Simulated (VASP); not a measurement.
# As: single point with PBE

The system is As.

```
CELL_PARAMETERS angstrom
-1.68398 1.68398 1.68398
1.68398 -1.68398 1.68398
1.68398 1.68398 -1.68398
ATOMIC_POSITIONS crystal
As 0.00000 0.00000 0.00000
```

This isn't the form of As at room conditions, which is rhombohedral.

```yaml
Program: VASP 6.6.1
Task: single point
Functional: PBE
Potentials_or_basis: VASP PAW PBE potentials, release 64 (As)
Cutoff: 520 eV
k_mesh: 16 × 16 × 16
Occupations: fermi-dirac, width 0.05 eV
Spin: no spin polarisation
Dipole_correction: no
Further_INCAR_settings: ALGO = Normal; EDIFF = 1e-06; NBANDS = 8
```

- Pressure: 0.1 GPa
- Band gap on the k mesh: none (metal or under the smearing width)

Levels at points of the mesh, in eV from the Fermi level:
```csv
k point,band 1,band 2,band 3,band 4,band 5
"(0.00, 0.00, 0.00)",-14.94,5.96,5.96,5.96,13.11
"(0.50, 0.00, 0.00)",-10.23,-6.38,2.02,4.42,7.80
"(0.50, 0.50, 0.50)",-6.60,-2.13,-2.13,-2.13,3.79
```

It took 5.2 s on 1 thread of Intel(R) Xeon(R) 6975P-C (Granite Rapids) (shared host), peak memory 0.15 GiB.
